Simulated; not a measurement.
## LiAg: one input, then a changed one

The structure comes from a relaxation in the same program, started in the L10 type, and has space group P4/mmm. Whether it is a known phase or the ground state wasn't checked.

First run: DFT, LDA, all-electron PAW with datasets made for the crystal, scalar-relativistic.

Command: `dft run input.yaml --threads 1 --pin off --max-ram 2048MiB --backend cpu --events-out ev --progress --plain --runs-dir out` The run took 41 s on 1 thread of Intel(R) Xeon(R) Processor @ 2.50GHz (Skylake/Cascade Lake), with other jobs on the host, peak memory 0.55 GiB.

```yaml
crystal:
  lattice:
    - [2.8781310645, 0.0, 0.0]
    - [0.0, 2.8781310645, 0.0]
    - [0.0, 0.0, 3.4587333291]
  atoms:
    - { symbol: Ag, position: [0.0, 0.0, 0.0] }
    - { symbol: Li, position: [0.5, 0.5, 0.5] }
kpoints:
  mp_grid: { grid: [14, 14, 11] }
  band_path:
    path:
      - [0.0, 0.0, 0.0]
      - [0.0, 0.5, 0.0]
      - [0.5, 0.5, 0.0]
      - [0.0, 0.0, 0.0]
      - [0.0, 0.0, 0.5]
      - [0.0, 0.5, 0.5]
      - [0.5, 0.5, 0.5]
      - [0.0, 0.0, 0.5]
      - [0.0, 0.5, 0.0]
    npoints: 8
scf:
  occupations: { method: fermi_dirac, width: 0.08 }
hamiltonian:
  xc: lda
  pseudopotentials: { kind: all_electron, datasets: crystal }
output:
  forces: true
  stress: true
  eigenvalues: true
  efg: { contact_densities: true }
```

Result: converged; pressure 0.00 GPa; no gap on the k mesh; 8 SCF iterations.

The input is then changed:

```diff
@@ -23,4 +23,5 @@
 scf:
   occupations: { method: fermi_dirac, width: 0.08 }
+  algorithm: direct_min
 hamiltonian:
   xc: lda
@@ -31,3 +32,5 @@
   eigenvalues: true
   efg: { contact_densities: true }
+basis:
+  xc_grid: 2
```

**Question.** Predict the outcome of the changed run.

**Answer.** It was refused before any iteration. The program says:
```
Error: hamiltonian.pseudopotentials.datasets: crystal, beside a feature not held to (scf.algorithm: direct_min / scf.convergence.dm_fallback; scf.algorithm: direct_min) — the datasets of this kind: all_electron run are made for its crystal, and no such run has been held to what stands beside, or a reason given rules it out; change each as told or leave it out, or set another kind (and leave the keys of all_electron out)
```
